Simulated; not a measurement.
## MnPt3, a strained cell with displaced atoms

```
Mn Pt
1.0
     3.92528    0.02138    0.00284
     0.02138    3.87055   -0.00446
     0.00284   -0.00446    3.88367
Mn Pt
1 3
Direct
  0.01854 0.05096 0.03589
  0.99995 0.50599 0.43931
  0.57650 0.99577 0.50767
  0.47698 0.43461 0.96852
```

Method: PBE, with U_eff = 5.9 eV on Mn d (all-electron-ortho-atomic projectors), spin-orbit coupling; PAW, plane waves to 420 eV, 5×5×5 (shifted by 0.5, 0, 0 steps) mesh, fermi-dirac occupations (width 0.1 eV), atoms fixed.

Magnetic state (reached from a saved solution, and it need not be the lowest): Mn1 along (0.80, -0.02, 0.60).

**Moments.** Mn1 4.33 μB of spin moment in Bader basins; net size 4.49 μB a cell.
**Forces.** The largest is on Mn1: 4.82 eV/Å, components (-0.30, -4.01, -2.66). It makes 170° with the line to a nearest neighbour, Pt2 at 2.36 Å, pointing away from it.
**Charges.** Bader charges in e: Mn +1.10, Pt -0.37. In the mean Mn gives up most and Pt takes most.
**Stress.** The pressure is 33.1 GPa (compression positive), so with the atoms held at these fractions the cell would first expand; the forces are large, so a full relaxation may end otherwise. The principal stresses 18.9, 33.8, 46.6 GPa differ, so its shape would change too.
**Electronic structure.** It is a metal, with about 3.3 states/eV a cell as the mean within 0.25 eV of the Fermi level, mostly Pt d (83 %).

Origin: a strained cell with displaced atoms, so it need not be a known compound. Caveats: the k mesh is coarse if the cell is a metal; atoms or cell far from equilibrium; the SCF threshold is loose for a stress.

Run time: the run behind this (4 atoms in its input) needed 3.7 min on 2 threads (processor not recorded). The program was a development build.
